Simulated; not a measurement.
An input for a plane-wave PAW code:

```yaml
crystal:
  lattice:
    - [7.9705572575, 0.0, 0.0]
    - [0.0, 3.9660928286, 0.0]
    - [0.0, 0.0, 5.761241078]
  atoms:
    - { symbol: Cm, position: [0.8199548766, 0.25, 0.118907853], spin: 7.53 }
    - { symbol: Cm, position: [0.3199548766, 0.25, 0.381092147], spin: 7.53 }
    - { symbol: Cm, position: [0.1800451234, 0.75, 0.881092147], spin: 7.53 }
    - { symbol: Cm, position: [0.6800451234, 0.75, 0.618907853], spin: 7.53 }
    - { symbol: Si, position: [-0.0333748338, 0.25, 0.6203783252] }
    - { symbol: Si, position: [0.4666251662, 0.25, 0.8796216748] }
    - { symbol: Si, position: [1.0333748338, 0.75, 0.3796216748] }
    - { symbol: Si, position: [0.5333748338, 0.75, 0.1203783252] }
basis:
  ecutwfc: 420
  ecutrho_ratio: 4
kpoints:
  mp_grid: { grid: [4, 4, 4] }
hamiltonian:
  xc: pbe
scf:
  occupations: { method: gaussian, width: 0.05 }
output:
  forces: true
  stress: true
  eigenvalues: true
  populations: true
magnetization:
  spin_polarized: true
relax:
  f_tol: 0.04
  max_steps: 40
  cell: { stress_tol: 0.4, fix: [volume] }
```

Launched as:
```sh
dft run input.yaml --threads 4 --pin off --max-ram 8192MiB --backend cpu --events-out ev --progress --plain --runs-dir out
```

The compound is reported in the structure type of the start.

**Question.** Before reading the output: what should come out?

**Answer.** Energy lowered by 0.2 meV/atom, pressure -0.8 GPa, gap on the mesh zero (metallic), site spin moments Cm 6.82 μB (PBE, scalar-relativistic).

The output:

```
Pseudopotentials: kind: paw
Pseudopotential: Cm, paw, valence charge 18, recommended cutoff 420 eV (normal), Cm.paw
Pseudopotential: Si, paw, valence charge 4, recommended cutoff 420 eV (normal), Si.paw
Crystal: 8 atoms, lattice volume = 182.124 Å³
Basis set: ecut = 420 eV, 3589 PW (Γ), exchange–correlation on 108×54×80 points (8 copies of the dense FFT grid, shifted against one another)
Bands: 71, of which v1, the nominal top of the filled ones, is band 44 counted from 1 (43 counted from 0)
Symmetry: 8 space group operations
Space group: Pnma (ITA 62), of the structure as read, at distance tolerance 5.7e-5 Å
Magnetic group: BNS 62.441 (UNI 539), of the structure as read, at distance tolerance 5.7e-5 Å
k-points: 27 of 64
Initial density: superposition of atomic densities (chi_scale 0.1, normalization cell)
Starting moments: Σ|m| = 30.12 μB on 4 of 8 sites
Initial wavefunctions: pseudopotential atomic-orbital guess
Functional: x = pbe(κ = 0.804, μ = 0.21951), c = pbe(β = 0.06672)
```

SCF trace (energy estimate counted from the last row; the run made several SCF loops, for ionic steps, more bands or searches for a lower state, numbered loop.iteration):
```tsv
iteration	ΔE (eV)	density residual (eV)	M (μB)
1.1	-0.746	3.80e0	28.927
1.2	-0.308	1.63e0	28.954
1.3	0.024	5.22e-2	29.045
1.4	0.017	1.04e-2	29.118
1.5	4.6e-03	1.30e-3	29.229
1.6	2.5e-03	2.25e-4	29.314
1.7	1.8e-03	6.94e-5	29.367
1.8	1.4e-03	1.23e-5	29.422
1.9	1.4e-03	7.33e-7	29.438
1.10	1.4e-03	1.50e-7	29.435
1.11	1.4e-03	6.51e-9	29.435
2.1	0.060	4.02e-3	29.401
2.2	0.032	2.35e-3	29.399
…	…	…	…
3.8	4.0e-06	6.01e-10	29.395
4.1	2.0e-06	1.42e-9	29.395
4.2	0.000	3.58e-10	29.395
4.3	0.000	1.73e-10	29.395
```

```
SCF converged after 3 iterations
Magnetization: 29.3947 μB (58.6974 up, 29.3026 down)
Absolute magnetization: 29.8064 μB (∫|ρ↑−ρ↓|, with the PAW one-centre terms)
Per-site moments (μB) at R_I (Å): [(6.81696, 1.24356), (6.81696, 1.24356), (6.81696, 1.24356), (6.81696, 1.24356), (-0.04071, 1.02246), (-0.04071, 1.02246), (-0.04071, 1.02246), (-0.04071, 1.02246)]
Free energy (F): -67325.624729 eV
E sigma→0 (E₀):  -67325.620296 eV
Entropy (-TS):   -0.008866 eV (-1.108 meV/atom)
Fermi energy:    13.340058 eV
--- Forces (eV/Å), atoms counted from 1 ---
  atom   1  Cm    -0.00054837     0.00000000    -0.00064102
  atom   2  Cm    -0.00054837     0.00000000     0.00064102
  atom   3  Cm     0.00054837     0.00000000     0.00064102
  atom   4  Cm     0.00054837     0.00000000    -0.00064102
  atom   5  Si    -0.00618776     0.00000000     0.00814366
  atom   6  Si    -0.00618776     0.00000000    -0.00814366
  atom   7  Si     0.00618776     0.00000000    -0.00814366
  atom   8  Si     0.00618776     0.00000000     0.00814366
--- Stress (GPa, compression-positive) ---
       -0.784859       0.000000       0.000000
        0.000000      -0.765638       0.000000
        0.000000       0.000000      -0.787293
  P = ⅓ Tr σ = -0.7793 GPa (-7.793 kbar)
--- Relaxed structure (3 steps of the walk, 2 accepted, 1 SCFs on fresh bases) ---
  F+E_penalty+E_count = -67325.62472901 eV   max|allowed force component| = 8.144e-3 eV/Å   (the final SCF, on the basis selected at the relaxed cell)
  cell:  # Å, volume = 182.1242 Å³
    - [7.97741, 0.0, 0.0]
    - [0.0, 3.95898, 0.0]
    - [0.0, 0.0, 5.76663]
  atoms:
    - { symbol: Cm, position: [0.82057, 0.25000, 0.11730] }
    - { symbol: Cm, position: [0.32057, 0.25000, 0.38270] }
    - { symbol: Cm, position: [0.17943, 0.75000, 0.88270] }
    - { symbol: Cm, position: [0.67943, 0.75000, 0.61730] }
    - { symbol: Si, position: [-0.03358, 0.25000, 0.62072] }
    - { symbol: Si, position: [0.46642, 0.25000, 0.87928] }
    - { symbol: Si, position: [1.03358, 0.75000, 0.37928] }
    - { symbol: Si, position: [0.53358, 0.75000, 0.12072] }
--- Löwdin populations: 8 sites ---
  site symbol       q [e]    m [muB]
     0     Cm     17.9317     7.4090
     1     Cm     17.9317     7.4090
     2     Cm     17.9317     7.4090
     3     Cm     17.9317     7.4090
     4     Si      4.0035    -0.0739
     5     Si      4.0035    -0.0739
     6     Si      4.0035    -0.0739
     7     Si      4.0035    -0.0739
```

It ran for 60 s on 4 threads of Arm Neoverse V2, on a shared host, peak memory 0.93 GiB.

Absolute energies hang on the potentials; compare differences alone.

Without a U the 5f levels of Cm lie too near the Fermi level, so their share of the states there, and what hangs on it, is overstated. For elements this heavy, spin–orbit coupling would shift levels and gaps; it isn't included here. Site moments are of spin, integrated over atomic spheres. The k-mesh is coarse, so small energy differences aren't converged.
